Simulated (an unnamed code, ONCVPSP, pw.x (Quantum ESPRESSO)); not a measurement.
Be: does the ONCV potential hold in the solid?

| Property | Result |
| --- | --- |
| Element | Be (Z = 4) |
| Generator | ONCVPSP 4.0.1.1 (patched build) |
| Type | optimised norm-conserving Vanderbilt (ONCV) |
| Functional | PBE |
| Relativity | scalar-relativistic |
| Frozen core | [He] |
| Valence charge | 2 |
| Reference configuration | 2s2 |
| Partial waves | 2s: rc 2.10 bohr, ncon 4, nbas 7, qcut 3.7 1/bohr, 2 projectors, debl 3.1 Ha; p scattering state at 0.22 Ha: rc 2.35 bohr, ncon 4, nbas 7, qcut 3 1/bohr, 1 projector; d scattering state at 0.16 Ha: rc 2.20 bohr, ncon 5, nbas 8, qcut 4.5 1/bohr, 2 projectors, debl 3.7 Ha |
| Local potential | polynomial inside 1.90 bohr (lpopt 5, dvloc0 3 Ha) |
| Core correction | Teter function, fcfact 3, rcfact 1.98 |

In the p channel the program set the typed energies aside and used 0.050 Ha.

Crystal test: bcc Be in pw.x 7.5, no spin, 18³ k-points, Fermi–Dirac smearing 0.01 Ry, cutoffs 50/200 Ry. The reference is all-electron LAPW (unnamed code) with the same functional, mesh and smearing; V0 and B0 come from Birch–Murnaghan fits to the pressures at five volumes. Errors are pseudo minus all-electron; Δ is the rms difference of the E(V) curves that follow from these fits, minima aligned, over ±6 % about the mean V0. Mesh and smearing are coarse, so the numbers serve the comparison and aren't converged zero-temperature values; the lattice is a test structure that the element need not adopt.

All-electron: a0 = 2.501 Å (V0 = 7.82 Å³/atom), B0 = 122.0 GPa.

Problem. How far does the potential miss the all-electron equation of state?

Solution. mean pressure error (GPa): -1.80; a0 (Å): 2.489; a0 error (%): -0.48; B0 error (%): +5.9; Δ (meV/atom): 3.1. The largest radius (2.35 bohr) exceeds half the bond length (2.05 bohr), so the spheres overlap, which is one possible source of error among others.

```
V (Å³/atom)  P all-electron (GPa)  P pseudo (GPa)
      7.430                  6.89            5.13
      7.625                  3.27            1.47
      7.821                  0.04           -1.78
      8.017                 -2.85           -4.67
      8.212                 -5.43           -7.25
```

Problem. At the middle volume, how do free energy and pressure move when the wave cutoff is lowered (ecutrho kept at four times it)?

Solution.

```csv
cutoff (Ry),shift of F (meV/atom),shift of P (GPa)
22,+35.3,+0.53
30,+26.0,+1.28
40,+14.5,-0.19
```

The run at the middle volume (195 k-points, 4 iterations) took about 2.8 s on one core of a shared host (Neoverse-V2, 96 threads, 742 GiB, load 71).
